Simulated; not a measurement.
TlBr (rocksalt): G0W0 against its settings

TlBr (rocksalt), relaxed with r2SCAN; one-shot G0W0 without spin-orbit coupling. The calculation is spin-unpolarised, and the structure need not be a phase that has been made.

```cif
data_structure
_symmetry_space_group_name_H-M 'Fm-3m'
_symmetry_Int_Tables_number 225
_cell_length_a 6.6814
_cell_length_b 6.6814
_cell_length_c 6.6814
_cell_angle_alpha 90.000
_cell_angle_beta 90.000
_cell_angle_gamma 90.000
_cell_volume 298.27
loop_
_atom_site_label
_atom_site_type_symbol
_atom_site_symmetry_multiplicity
_atom_site_Wyckoff_symbol
_atom_site_fract_x
_atom_site_fract_y
_atom_site_fract_z
_atom_site_occupancy
Tl1 Tl 4 a 0.00000 0.00000 0.00000 1
Br1 Br 4 b 0.50000 0.00000 0.00000 1
```

Gaps are read over the mesh points alone. G0W0 values are finite-basis, finite-mesh values.

| start | potentials | frequency model | mesh | empty bands | screening cutoff (eV) | Kohn-Sham gap (eV) | G0W0 gap (eV) | rough cost |
| --- | --- | --- | --- | --- | --- | --- | --- | --- |
| PBE | PAW | contour deformation | 4×4×4 | 121 | 80 | 2.17 | 3.18 | 30 core-seconds |
| PBE | PAW | contour deformation | 4×4×4 | 280 | 140 | 2.17 | 3.39 | 120 core-seconds |
| PBE | PAW | contour deformation | 4×4×4 | 515 | 210 | 2.17 | 3.48 | 9 core-minutes |
| PBE | PAW | contour deformation | 6×6×6 | 121 | 80 | 2.17 | 3.20 | 2.9 core-minutes |
| PBE | PAW | Godby-Needs pole | 4×4×4 | 280 | 140 | 2.17 | 3.34 | 2.4 core-minutes |
| PBE | norm-conserving | contour deformation | 4×4×4 | 280 | 140 | 2.18 | 3.32 | 3 core-minutes |
| HSE06 | PAW | contour deformation | 4×4×4 | 280 | 140 | 2.86 | 3.79 | 6 core-minutes |
| LDA | PAW | contour deformation | 4×4×4 | 280 | 140 | 1.95 | 3.29 | 120 core-seconds |
| r2SCAN | PAW | contour deformation | 4×4×4 | 280 | 140 | 2.50 | 3.61 | 2.1 core-minutes |

G0W0 moves the gap on the mesh from 2.17 eV (PBE) to 3.48 eV (direct at L). Renormalisation factors Z lie between 0.72 and 0.81.

Raising bands and cutoff together moves the gap by +0.21 eV (80 to 140 eV), then +0.09 eV (140 to 210 eV); the last step is still large, so the basis limit isn't reached. A 6×6×6 mesh in place of 4×4×4 changes the opening over PBE by +0.02 eV (the gap on the mesh by +0.02 eV). The Godby-Needs plasmon pole differs from contour deformation by -0.05 eV. Norm-conserving potentials (wave cutoff 820 eV against 420 eV) shift the quasiparticle gap by -0.07 eV and the PBE gap by +0.01 eV. Starting from HSE06 (2.86 eV against PBE's 2.17 eV) gives 3.79 eV, +0.40 eV from G0W0@PBE at the same screening cutoff. Starting from LDA (1.95 eV against PBE's 2.17 eV) gives 3.29 eV, -0.10 eV from G0W0@PBE at the same screening cutoff. Starting from r2SCAN (2.50 eV against PBE's 2.17 eV) gives 3.61 eV, +0.22 eV from G0W0@PBE at the same screening cutoff. r2SCAN runs take a wave cutoff of 500 eV.

With a shallow d shell on the cation, G0W0 converges slowly in bands and cutoff, so these values are in doubt.
